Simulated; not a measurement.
## How far is this Cd4SeS3 from the hull?

Theory: DFT PBE, scalar-relativistic, plane waves, PAW. Settings: cutoff 420 eV, Γ-centred meshes spaced at most about 0.3 Å⁻¹ (2π included), Gaussian smearing. No spin polarisation.

Energies over the elements count from the elements' standard structures at the same level, with no fitted energy shifts.

All energies are static (0 K, no zero-point motion). The reference forms of S and Se are held partly by dispersion forces, which this level lacks.

The competitors are the elements and 5 reference phases of this chemical system (from databases or known types: Cd2SeS, CdS, CdS2, CdSe, CdSe2), relaxed at the same level; other known phases may be missing.

The candidate was reached from: Se and S ordered on zinc blende sites.

```cif
data_structure
_symmetry_space_group_name_H-M 'P-4m2'
_symmetry_Int_Tables_number 115
_cell_length_a 4.2418
_cell_length_b 4.2418
_cell_length_c 11.9615
_cell_angle_alpha 90.000
_cell_angle_beta 90.000
_cell_angle_gamma 90.000
_cell_volume 215.23
loop_
_atom_site_label
_atom_site_type_symbol
_atom_site_symmetry_multiplicity
_atom_site_Wyckoff_symbol
_atom_site_fract_x
_atom_site_fract_y
_atom_site_fract_z
_atom_site_occupancy
Cd1 Cd 2 g 0.50000 0.00000 0.62161 1
Cd2 Cd 2 g 0.00000 0.50000 0.86557 1
Se1 Se 1 a 0.00000 0.00000 0.00000 1
S1 S 2 f 0.50000 0.50000 0.25656 1
S2 S 1 d 0.00000 0.00000 0.50000 1
```

Question: Is it stable, and against what?

Answer: Too close to call. Its formation energy is -0.648 eV/atom. The lowest competing mixture at this composition is this:

```
phase       space group             source  share of atoms  ΔE_f (eV/atom)
  CdS  P6_3mc (No. 186)                COD          0.7500          -0.660
 CdSe   F-43m (No. 216)  Materials Project          0.2500          -0.633
```

The mixture lies at -0.653 eV/atom, and the candidate lies level with it within the noise. The candidate matches no cell in the subsets of the Crystallography Open Database and the Materials Project at hand.
